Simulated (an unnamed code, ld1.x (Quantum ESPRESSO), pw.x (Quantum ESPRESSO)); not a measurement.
**Li (Z = 3): does the TM potential hold in the solid?**

```json
{"Element": "lithium (Li)", "Generator": "ld1.x (Quantum ESPRESSO) 7.5", "Type": "norm-conserving Troullier–Martins (Kleinman–Bylander form)", "Functional": "PBEsol", "Relativity": "scalar-relativistic", "Frozen core": "[He]", "Valence charge": "1", "Reference configuration": "2s1 2p0", "Partial waves": "2p (bound, empty): rc 4.20 bohr; 3d channel at 0.2 Ry: rc 3.65 bohr; 2s (bound): rc 3.00 bohr", "Local potential": "the s channel", "Core correction": "none"}
```

Atomic tests: cutoffs needed: 6 Ry and 6 Ry (the cutoffs (Ry, on a coarse ladder) from which the occupation-weighted sum of valence levels, in a spherical-Bessel basis at the reference potential, stays within 10 and 1 mRy of its value at 400 Ry); ghost test: no extra level below or beside the all-electron valence levels (p, d, s, f tested) (spherical-Bessel basis up to 400 Ry, 20 bohr box); largest excitation error: -3.1 meV (all-electron minus pseudo) for 2s0 2p1, out of 2 test configurations.

Crystal test: fcc Li in pw.x 7.5, no spin, 13³ k-points, Fermi–Dirac smearing 0.01 Ry, cutoffs 35/140 Ry. The lattice is a test structure that the element need not adopt, and mesh and smearing are coarse.

pw.x input:

```
&control
  calculation='scf', prefix='x', pseudo_dir='./', outdir='./tmp', tstress=.true., disk_io='none'
/
&system
  ibrav=0, nat=1, ntyp=1, ecutwfc=35, ecutrho=140, nbnd=7,
  occupations='smearing', smearing='fd', degauss=0.01
/
&electrons
  conv_thr=1e-09, mixing_beta=0.4, electron_maxstep=70
/
ATOMIC_SPECIES
Li 1.0 Li.UPF
CELL_PARAMETERS angstrom
  0.00000000 2.16607742 2.16607742
  2.16607742 0.00000000 2.16607742
  2.16607742 2.16607742 0.00000000
ATOMIC_POSITIONS crystal
Li 0.0000 0.0000 0.0000
K_POINTS automatic
13 13 13 0 0 0
```

```bash
pw.x < Li.scf.in > Li.scf.out
```

Question: How does the run end?

Answer: It converges; the pressure is -0.93 GPa against -0.05 GPa from all-electron LAPW. The largest radius (4.20 bohr) exceeds half the bond length (2.89 bohr), so the spheres overlap, which is one possible source of error among others. This is a poor potential for the solid. The log shows:

```
     using ibrav=0 with symmetry is DISCOURAGED, use correct ibrav instead
     lattice parameter (alat)  =       5.7888  a.u.
     unit-cell volume          =     137.1666 (a.u.)^3
     number of electrons       =         1.00
     number of Kohn-Sham states=            7
     kinetic-energy cutoff     =      35.0000  Ry
     charge density cutoff     =     140.0000  Ry
     scf convergence threshold =      1.0E-09
     Exchange-correlation= PBESOL
     number of k points=    84  Fermi-Dirac smearing, width (Ry)=  0.0100
     iteration #  1     ecut=    35.00 Ry     beta= 0.40
     total energy              =      -0.52374650 Ry
     estimated scf accuracy    <       0.00031345 Ry
     iteration #  2     ecut=    35.00 Ry     beta= 0.40
     total energy              =      -0.52392659 Ry
     estimated scf accuracy    <       0.00011547 Ry
     iteration #  3     ecut=    35.00 Ry     beta= 0.40
     total energy              =      -0.52394001 Ry
     estimated scf accuracy    <       0.00000008 Ry
     iteration #  4     ecut=    35.00 Ry     beta= 0.40
     total energy              =      -0.52393980 Ry
     estimated scf accuracy    <       0.00000004 Ry
     iteration #  5     ecut=    35.00 Ry     beta= 0.40
     total energy              =      -0.52394036 Ry
     estimated scf accuracy    <       0.00000008 Ry
     iteration #  6     ecut=    35.00 Ry     beta= 0.40
     the Fermi energy is     0.4202 ev
!    total energy              =      -0.52394041 Ry
     estimated scf accuracy    <          9.1E-11 Ry
     smearing contrib. (-TS)   =      -0.00231884 Ry
     The total energy is F=E-TS. E is the sum of the following terms:
     one-electron contribution =       0.39707278 Ry
     hartree contribution      =       0.00127078 Ry
     xc contribution           =      -0.35991941 Ry
     ewald contribution        =      -0.56004572 Ry
     convergence has been achieved in   6 iterations
          total   stress  (Ry/bohr**3)                   (kbar)     P=       -9.27
     Message from routine punch:
     Nothing written, as per user request (disk_io='none')
```

Time and hardware: one of the runs behind this took 0.4 s of wall time on one thread of Arm Neoverse V2. The machine was shared with other jobs.
